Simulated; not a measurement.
SrCaTe2 as one 4-atom ordering (R-3m) on the rocksalt lattice, relaxed with r2SCAN: 6 runs in a plane-wave code, each a construction of maximally localised Wannier functions. Space group R-3m (No. 166), trigonal; a = 4.626 Å, c = 22.677 Å in the conventional setting, 35.02 Å³ an atom. Around Ca lie 6 Te at 3.22 Å; around Sr lie 6 Te at 3.33 Å; around Te lie 3 Ca at 3.22 Å and 3 Sr at 3.33 Å. (Calculated; spin-unpolarised; the phase may be known or hypothetical.)

```yaml
crystal:
  lattice:
    - [2.31296, 1.33539, 7.55898]
    - [-2.31296, 1.33539, 7.55898]
    - [0.00000, -2.67078, 7.55898]
  atoms:
    - { symbol: Ca, position: [0.00000, 0.00000, 0.00000] }
    - { symbol: Sr, position: [0.50000, 0.50000, 0.50000] }
    - { symbol: Te, position: [0.25425, 0.25425, 0.25425] }
    - { symbol: Te, position: [0.74575, 0.74575, 0.74575] }
```

Windows count from the top of the filled bands; a dash means that no such window was set (without an outer window there is no disentanglement). Rows marked drawn have settings drawn at random (some not listed).

```csv
functional,SCF mesh,trial orbitals,functions,mesh,window (eV),frozen (eV),settings,Ω total (Å²),Ω invariant (Å²),largest spread (Å²),least projectability,"interpolation miss of the model's filled bands (eV, to the nearest computed level)"
PBE,6×6×6,"Te s, Te p",8,4×4×4,–,–,chosen,18.52,15.56,2.38,0.92,0.096
PBE,6×6×6,"Te s, Te p",8,6×6×6,–,–,chosen,19.54,16.58,2.50,0.92,0.027
PBE,6×6×6,Te p,6,4×4×4,–,–,chosen,18.30,18.09,3.17,0.90,0.098
r2SCAN,6×6×6,"Te s, Te p",8,4×4×4,–,–,chosen,17.85,14.88,2.29,0.93,0.078
HSE06,4×4×4,"Te s, Te p",8,4×4×4,–,–,chosen,17.85,14.88,2.29,0.93,–
PBE,6×6×6,Te p,6,2×2×2,–,–,drawn,14.25,13.97,2.61,0.90,0.553
```

For Te s, Te p with PBE the spread goes 18.52 Å² (4×4×4), 19.54 Å² (6×6×6): finite differences on a coarse mesh understate it.

Spin-orbit coupling is left out, which matters wherever the heavy atoms make up the band edges.

Timing: 6 timed runs behind this (inputs of 4 atoms) took 5.4 s to 3.4 min of wall time each (median 8.1 s), on 4 threads of Arm Neoverse V1. Launch command: `dft run input.yaml --threads 4 --pin off --max-ram 3686MiB --backend cpu --events-out ev --progress --plain --runs-dir out`. The hosts were shared, so the times are rough. The program was a development build.
